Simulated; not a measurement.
LuAs built on the zincblende prototype, relaxed with r2SCAN. The symmetry is F-43m (No. 216, cubic); conventional cell a = 6.311 Å, 31.42 Å³ an atom. Around Lu lie 4 As at 2.73 Å; around As lie 4 Lu at 2.73 Å.

The axes x, y and z are those of this cell:
```yaml
crystal:
  lattice:
    - [0.00000, 3.15538, 3.15538]
    - [3.15538, 0.00000, 3.15538]
    - [3.15538, 3.15538, 0.00000]
  atoms:
    - { symbol: Lu, position: [0.00000, 0.00000, 0.00000] }
    - { symbol: As, position: [0.25000, 0.25000, 0.25000] }
```

Unstrained: PBE gives a direct gap of 1.648 eV at X. r2SCAN gives a direct gap of 1.982 eV at X. HSE06 gives a direct gap of 2.373 eV at X. Meshes: PBE 8×8×8, r2SCAN 8×8×8, HSE06 6×6×6. Strains are changes of length per length. After each strain the atoms were relaxed again with r2SCAN within the symmetry that the strain leaves, so tilts or polar shifts that break it weren't tested; points keep the names that they have in the unstrained zone. Under uniaxial strain the other axes carry as much stress as the strained one: the cell is very soft in shear and may be mechanically unstable. No spin polarisation and no zero-point or thermal motion; the cell was built from a prototype and may be hypothetical.

(1) Apply uniaxial -5.96 % along z, other directions held. How far does the gap move, against the unstrained cell?

(2) Estimate what uniaxial -5.5 % along x, other directions held does to the gap.

## Answers

(1) PBE: the gap goes from 1.648 to 1.391 eV (-0.257 eV). r2SCAN: the gap goes from 1.982 to 1.726 eV (-0.256 eV). HSE06: the gap goes from 2.373 to 2.099 eV (-0.274 eV). The r2SCAN energy rises by 21.7 meV an atom.

(2) PBE: the gap goes from 1.648 to 1.412 eV (-0.236 eV). r2SCAN: the gap goes from 1.982 to 1.747 eV (-0.235 eV). The r2SCAN energy rises by 18.5 meV an atom.

Spin-orbit coupling is left out.

The meshes of the hybrids are coarse, so their gaps aren't converged to the digits shown.

Time and hardware: 11 timed runs behind this (inputs of 2 atoms) took 5 s to 4 min of wall time each (median 20 s), on 2 to 4 threads of Arm Neoverse N1 (where recorded). Of these: PBE single point (2 runs), 5 to 5.7 s each on 4 threads; PBE band structure, 9.6 s on 2 threads; r2SCAN single point (3 runs), 13 to 20 s each on 2 to 4 threads; PBE relaxation, 22 s on 2 threads; r2SCAN relaxation, 27 s on 2 threads; HSE06 single point (2 runs), 3.2 to 4 min each on 2 to 4 threads. Each time covers all that its run computed. Some hosts were shared, and the program was a development build.
